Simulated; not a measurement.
# Relaxation: FeBrO

Launch command:

```bash
dft run input.yaml --threads 2 --pin off --max-ram 4096MiB --backend cpu --events-out ev --progress --plain --runs-dir out
```

Input:

```yaml
crystal:
  lattice:
    - [3.888869, -0.003715, -0.001572]
    - [-0.003269, 3.427459, -0.012175]
    - [-0.003206, -0.028223, 7.899957]
  atoms:
    - { symbol: Fe, position: [0.000294, 0.486327, 0.091166] }
    - { symbol: Fe, position: [0.485772, 0.026023, 0.906268] }
    - { symbol: O, position: [0.9957, 0.994603, 0.913663] }
    - { symbol: O, position: [0.494795, 0.483114, 0.079701] }
    - { symbol: Br, position: [0.011766, 0.997165, 0.310627] }
    - { symbol: Br, position: [0.486346, 0.512549, 0.710018] }
kpoints:
  mp_grid: { grid: [5, 5, 3], shift: [0.5, 0.5, 0.0] }
magnetization:
  spin_polarized: true
scf:
  occupations: { method: fermi_dirac }
  lower_state_search: "off"
hamiltonian:
  pseudopotentials: { kind: paw }
  xc: pbe
  hubbard:
    projectors: all-electron-ortho-atomic
    sites: [{ species: Fe, l: d, u_eff: 6.36 }]
basis:
  ecutwfc: 420
  fft_grid_basis: typed
relax:
  max_steps: 80
  cell: { p_target: 5.0 }
output:
  forces: true
  stress: true
  eigenvalues: true
  populations: true
  elf: true
  write_potential: true
  volumetric_format: npy
  dos:
    e_range: [-12, 8]
    de: 0.05
    projected: { site_lists: { Br: [Br], Fe: [Fe], O: [O] } }
  write_density: true
  bader: false
checkpoint:
  read: saved_state
```

Origin of the cell: a cell with some sites substituted, so it need not be a known compound.

The smearing width isn't typed, so it takes its default of 0.1 eV.

The saved state is a converged single point of the same cell, with its larger moments on Fe1 down, Fe2 up.

Excerpt of the output:

```
Fe: projections on atomic orbitals take those of the free atom [Ne] 3s2 3p6 3d6 4s2, of charge +0.00 (hamiltonian.pseudopotentials.projection_atoms); the dataset's partial waves leave at most […]
O: projections on atomic orbitals take those of the free atom [He] 2s2 2p4, of charge +0.00 (hamiltonian.pseudopotentials.projection_atoms); the dataset's partial waves leave at most 1.9e-8 o […]
Br: projections on atomic orbitals take those of the free atom [Ar 3d10] 4s2 4p5, of charge +0.00 (hamiltonian.pseudopotentials.projection_atoms); the dataset's partial waves leave at most 2. […]
band count auto-derived: 39 (N_el = 58.0; filled up to band 29; 35 by the electrons, moments and atoms)
Pseudopotentials: kind: paw
Pseudopotential: Fe, paw, valence charge 16, recommended cutoff 420 eV (normal), Fe.paw
Pseudopotential: O, paw, valence charge 6, recommended cutoff 420 eV (normal), O.paw
Pseudopotential: Br, paw, valence charge 7, recommended cutoff 420 eV (normal), Br.paw
Functional definition: PBE
  exchange = pbe_x(kappa = kappa, mu = beta*pi^2/3)
  correlation = pbe_c(beta = beta)
[… 13 lines left out …]
Initial density: read from a saved state, or passed on in memory by an earlier SCF of this step, an earlier step, the calling program or the single point that the run made first
Functional: x = pbe(κ = 0.804, μ = 0.219515), c = pbe(β = 0.066725)
SCF iter   1: F=—  HF=-15655.081413 eV  Δρ=1.43e-2  dr2=1.65e-2  dr2_m=1.08e-1  M=-1.936 μB ∫|m|=8.664 μB
SCF iter   2: F=—  HF=-15655.457839 eV  Δρ=1.00e-2  dr2=8.55e-3  dr2_m=5.33e-2  M=-1.937 μB ∫|m|=8.662 μB
SCF iter   3: F=—  HF=-15655.981055 eV  Δρ=3.98e-4  dr2=4.42e-4  dr2_m=3.03e-5  M=-1.939 μB ∫|m|=8.664 μB  defer=1
SCF iter   4: F=—  HF=-15655.981703 eV  Δρ=2.01e-4  dr2=1.53e-4  dr2_m=1.09e-5  M=-1.939 μB ∫|m|=8.664 μB  defer=1
SCF iter   5: F=—  HF=-15655.981999 eV  Δρ=1.07e-4  dr2=7.78e-5  dr2_m=1.48e-6  M=-1.939 μB ∫|m|=8.664 μB  defer=1
SCF iter   6: F=—  HF=-15655.982064 eV  Δρ=1.10e-4  dr2=6.95e-5  dr2_m=9.32e-7  M=-1.940 μB ∫|m|=8.664 μB  defer=1
SCF iter   7: F=—  HF=-15655.982063 eV  Δρ=3.55e-5  dr2=2.22e-5  dr2_m=1.24e-7  M=-1.940 μB ∫|m|=8.664 μB  defer=1
SCF iter   8: F=—  HF=-15655.982069 eV  Δρ=5.13e-5  dr2=7.99e-6  dr2_m=3.85e-7  M=-1.939 μB ∫|m|=8.664 μB  defer=1
SCF iter   9: F=—  HF=-15655.982069 eV  Δρ=3.55e-5  dr2=4.17e-6  dr2_m=1.91e-7  M=-1.940 μB ∫|m|=8.664 μB  defer=1
SCF iter  10: F=—  HF=-15655.982069 eV  Δρ=1.12e-5  dr2=3.72e-7  dr2_m=2.13e-8  M=-1.939 μB ∫|m|=8.664 μB  defer=1
SCF iter  11: F=-15655.982070 eV  HF=-15655.982070 eV  Δρ=6.78e-6  dr2=9.33e-8  dr2_m=1.05e-8  M=-1.939 μB ∫|m|=8.664 μB
relax step   1: F+E_penalty+E_count = -15655.982070 eV  Δ(F+E_penalty+E_count) = +0.000e0 eV  max|allowed force component| = 3.146e0 eV/Å  Δτ_max = 0.0000 Å  P = +11.316 GPa  Ω = 105.297 Å³ […]
relax step   2: F+E_penalty+E_count = -15656.780266 eV  Δ(F+E_penalty+E_count) = -7.982e-1 eV  max|allowed force component| = 1.382e0 eV/Å  Δτ_max = 0.1944 Å  P = +5.863 GPa  Ω = 106.306 Å³ […]
relax step   3: F+E_penalty+E_count = -15656.934136 eV  Δ(F+E_penalty+E_count) = -1.539e-1 eV  max|allowed force component| = 7.699e-1 eV/Å  Δτ_max = 0.2000 Å  P = +8.394 GPa  Ω = 100.929 Å³ […]
relax step   4: F+E_penalty+E_count = -15657.147557 eV  Δ(F+E_penalty+E_count) = -2.134e-1 eV  max|allowed force component| = 2.783e-1 eV/Å  Δτ_max = 0.0980 Å  P = +5.175 GPa  Ω = 105.306 Å³ […]
relax step   5: F+E_penalty+E_count = -15657.128288 eV  Δ(F+E_penalty+E_count) = +1.927e-2 eV  max|allowed force component| = 8.059e-2 eV/Å  Δτ_max = 0.0643 Å  P = +5.005 GPa  Ω = 104.038 Å³ […]
relax step   6: F+E_penalty+E_count = -15657.123798 eV  Δ(F+E_penalty+E_count) = +4.490e-3 eV  max|allowed force component| = 4.247e-2 eV/Å  Δτ_max = 0.0152 Å  P = +5.094 GPa  Ω = 103.817 Å³ […]
relax step   7: F+E_penalty+E_count = -15657.124757 eV  Δ(F+E_penalty+E_count) = -9.592e-4 eV  max|allowed force component| = 1.846e-2 eV/Å  Δτ_max = 0.0075 Å  P = +5.002 GPa  Ω = 103.831 Å³ […]
relax step   8: F+E_penalty+E_count = -15657.127998 eV  Δ(F+E_penalty+E_count) = -3.241e-3 eV  max|allowed force component| = 4.472e-2 eV/Å  Δτ_max = 0.0076 Å  P = +4.992 GPa  Ω = 103.948 Å³ […]
relax step   9: F+E_penalty+E_count = -15657.126860 eV  Δ(F+E_penalty+E_count) = -2.103e-3 eV  max|allowed force component| = 1.156e-2 eV/Å  Δτ_max = 0.0050 Å  P = +4.989 GPa  Ω = 103.891 Å³ […]
relax step  10: F+E_penalty+E_count = -15657.124814 eV  Δ(F+E_penalty+E_count) = +2.046e-3 eV  max|allowed force component| = 7.548e-2 eV/Å  Δτ_max = 0.0121 Å  P = +4.927 GPa  Ω = 103.856 Å³ […]
relax step  11: F+E_penalty+E_count = -15657.126550 eV  Δ(F+E_penalty+E_count) = +3.104e-4 eV  max|allowed force component| = 1.022e-2 eV/Å  Δτ_max = 0.0042 Å  P = +5.002 GPa  Ω = 103.878 Å³ […]
relax step  12: F+E_penalty+E_count = -15657.127765 eV  Δ(F+E_penalty+E_count) = -1.215e-3 eV  max|allowed force component| = 8.967e-3 eV/Å  Δτ_max = 0.0021 Å  P = +4.987 GPa  Ω = 103.919 Å³ […]
relax step  13: F+E_penalty+E_count = -15657.126617 eV  Δ(F+E_penalty+E_count) = +1.148e-3 eV  max|allowed force component| = 1.726e-3 eV/Å  Δτ_max = 0.0014 Å  P = +5.007 GPa  Ω = 103.880 Å³ […]
relax step  14: F+E_penalty+E_count = -15657.124892 eV  Δ(F+E_penalty+E_count) = +1.725e-3 eV  max|allowed force component| = 1.727e-3 eV/Å  Δτ_max = 0.0000 Å  P = +4.979 GPa  Ω = 103.880 Å³  stress off target by 5.87e-2 GPa […]
relax step  15: F+E_penalty+E_count = -15657.124570 eV  Δ(F+E_penalty+E_count) = +3.220e-4 eV  max|allowed force component| = 2.556e-3 eV/Å  Δτ_max = 0.0014 Å  P = +5.012 GPa  Ω = 103.868 Å³ […]
relax step  16: F+E_penalty+E_count = -15657.124581 eV  Δ(F+E_penalty+E_count) = -1.124e-5 eV  max|allowed force component| = 2.544e-3 eV/Å  Δτ_max = 0.0000 Å  P = +5.013 GPa  Ω = 103.868 Å³  stress off target by 2.59e-2 GPa […]
SCF 16 converged in 13 iterations: F = -15657.124581 eV  dr2 = 4.15e-11
basis re-selected at this cell: Δ(F+E_penalty+E_count) = -1.124e-5 eV, ΔP = +0.000 GPa vs the last step (what re-selecting the basis moved, of the pressure what is left beyond the Pulay corre […]
SCF converged after 13 iterations
Magnetization: -1.8502 μB (28.0749 up, 29.9251 down)
Absolute magnetization: 8.9652 μB (∫|ρ↑−ρ↓|, with the PAW one-centre terms)
Spin contamination: 3.5956 ħ² per cell (⟨S²⟩ above its minimum at these occupations)
Per-site moments (μB) at R_I (Å): [(-3.856951, 0.817944), (3.172863, 0.822094), (-0.262644, 0.822094), (-0.290554, 0.817944), (-0.195799, 1.045087), (-0.214747, 1.051258)]
Free energy (F): -15657.124581 eV
Harris-Foulkes:  -15657.124581 eV  (|F-HF|=2.18e-11)
Internal energy: -15657.039654 eV  (E = F + TS)
E sigma→0 (E₀):  -15657.082118 eV
Entropy (-TS):   -0.084927 eV (-14.155 meV/atom)
Fermi energy:    6.281991 eV
--- Per-component energies (eV) ---
  E_band       = -885.441838
  E_kinetic    = 1288.634103
  E_local      = -10557.706949  (includes V_loc(G=0)·N_el)
  E_nonlocal   = 691.427822
  E_hartree    = 4552.650471
  E_xc         = -903.904805
  E_vxc        = -687.752163  (∫ρ·V_xc dr)
  E_hubbard    = 3.431445  (on-site DFT+U / exact-exchange correction)
  E_vhub       = -31.294160  (the Hubbard potential's part of the band-sum identity)
  E_paw        = -7545.318660  (= ΣΔE_a)
  E_vpaw       = -694.058622  (= ΣTr[D̂ρ^β])
  E_aug_tail   = 0.006534  (compensation charges beyond the density's cutoff)
  E_ewald      = -3186.259617
  E_smearing   = -0.084927  (= −TS)
  Σ components = -15657.124581   (vs F -15657.124581, Δ=0.00e0)
--- Forces (eV/Å), atoms counted from 1 ---
  atom   1  Fe     0.000692     0.000315     0.001390
  atom   2  Fe    -0.000863    -0.000326    -0.000984
  atom   3  O      0.001172    -0.000501     0.000555
  atom   4  O     -0.000990    -0.000374     0.000068
  atom   5  Br     0.000156     0.000462     0.001516
  atom   6  Br    -0.000166     0.000424    -0.002544
  max |Σ_I F_I| component: 1.22e-6 eV/Å
--- Stress (GPa, compression-positive) ---
        5.010339       0.001502       0.001741
        0.001500       5.001620       0.000841
        0.001740       0.000850       5.025661
  P = ⅓ Tr σ = 5.0125 GPa (50.125 kbar)
Occupation matrices written to <dir>
--- Relaxed structure (14 steps of the walk, 12 accepted, 2 SCFs on fresh bases) ---
  F+E_penalty+E_count = -15657.124581 eV   max|allowed force component| = 2.544e-3 eV/Å   (the final SCF, on the basis selected at the relaxed cell)
  cell:  # Å, volume = 103.8685 Å³
    - [3.860922, -8.199e-5, -8.500e-5]
    - [-9.348e-5, 3.374943, -5.506e-5]
    - [-0.000132, 0.000398, 7.971247]
  atoms:
    - { symbol: Fe, position: [-0.004225, 0.499955, 0.111532] }
    - { symbol: Fe, position: [0.495779, -2.659e-5, 0.891359] }
    - { symbol: O, position: [0.995764, 1.000008, 0.953515] }
    - { symbol: O, position: [0.495786, 0.500019, 0.054672] }
    - { symbol: Br, position: [-0.004239, 0.999906, 0.348618] }
    - { symbol: Br, position: [0.495809, 0.499920, 0.651747] }
--- Löwdin populations: 6 sites ---
  site symbol       q [e]    m [muB]
     0     Fe     14.4428    -4.0940
     1     Fe     14.7576     3.5276
     2      O      6.9457    -0.3105
     3      O      6.9557    -0.3748
     4     Br      7.3206    -0.3129
     5     Br      7.2583    -0.2842
  spilling = 0.005504 (of n_electrons = 58.000000)
```

Before:

Space group P1 (No. 1); the run's cell has a = 3.889 Å, b = 3.427 Å, c = 7.900 Å, α = 90.41°, β = 90.05°, γ = 90.11°. Shortest distances: Fe–O 1.91 Å, Br–Fe 2.29 Å, Fe–Fe 2.86 Å, O–O 2.87 Å, Br–O 2.92 Å, Br–Br 3.43 Å.

After:

Space group Pmm2 (No. 25); the run's cell has a = 3.861 Å, b = 3.375 Å, c = 7.971 Å, α = 90.00°, β = 90.00°, γ = 90.00°. Shortest distances: Fe–O 1.98 Å, Br–Fe 2.53 Å, O–O 2.69 Å, Fe–Fe 3.11 Å, Br–O 3.15 Å, Br–Br 3.37 Å.

| Quantity | Value |
| --- | --- |
| Enthalpy lowered by | 197.8 meV/atom |
| Volume change | -1.36 % |
| Final pressure | 5.01 GPa |
| Relaxation steps listed | 16 |
| Gap on the mesh | none (metal) |
| Site moments at the end (small spheres, which read low) | Fe1 -3.9, Fe2 +3.2 μB |
| Total moment | 1.85 μB |

Caveats: the k mesh is coarse if the cell is a metal; the magnetic state was chosen at the start cell and may not be the lowest after relaxing.

The run took 640 s of wall time on 2 CPU thread(s) of a shared host, from a saved density.
